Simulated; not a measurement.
## One structure, 3 elements: AlCu2, AlAg2, AlAu2

Plane-wave DFT with scalar-relativistic PAW potentials, cutoff 420 eV, Γ-centred meshes chosen by cell and gap, Gaussian smearing with energies taken to zero width. Every cell was relaxed (cell and atoms) in a run of its own, within the symmetry of its start. Functional: PBE.

All members share space group P6/mmm and the same sites; only the element on one set of sites changes (Cu, Ag, Au). Members needn't be the stable form of their composition. Energies over the elements, where given, are against the elements' standard states in the same functional (H₂, N₂, O₂ and halogens uncorrected, Hg as a solid). The first member:

Space group P6/mmm (No. 191). a = 4.169 Å, b = 4.169 Å, c = 2.593 Å, α = 90.00°, β = 90.00°, γ = 120.00°
```json
{"atom": "Al", "site": "1a", "symmetry": "6/mmm", "x": "0.0000", "y": "0.0000", "z": "0.0000"}
{"atom": "Cu", "site": "2d", "symmetry": "-6m2", "x": "0.3333", "y": "0.6667", "z": "0.5000"}
```

| compound | V (Å³/atom) | a (Å) | c (Å) | energy over elements (eV/atom) |
| --- | --- | --- | --- | --- |
| AlCu2 | 13.01 | 4.169 | 2.593 | -0.126 |
| AlAu2 | 17.85 | 4.711 | 2.786 | -0.054 |

Question: Predict the member with Ag.

Answer: V (Å³/atom) 17.61, a (Å) 4.689, c (Å) 2.774, energy over elements (eV/atom) 0.063. Interpolating linearly in period between Cu and Au would give 15.43 Å³/atom (12.4 % too small), with -0.090 eV/atom over the elements. Over the whole series the volume grows at each step down the group; all are metallic on the mesh; binding against the elements is strongest for Cu. Au is hardly larger than Ag here (17.85 against 17.61 Å³/atom), as one expects from the lanthanide contraction and relativistic shrinking of 6s.

Spin-orbit coupling is left out, which matters for the bands of heavy elements.

Timing: 7 timed runs behind this needed 1.9 to 47 s of wall time each (median 5.4 s), on one thread of Arm Neoverse V1 or Intel Xeon Platinum 8581C (Emerald Rapids), where recorded. Launch command of the longest: `dft run input.yaml --threads 1 --pin off --max-ram 2560MiB --backend cpu --events-out ev --progress --plain --runs-dir out`. Some hosts were shared with other jobs. The program was a development build.
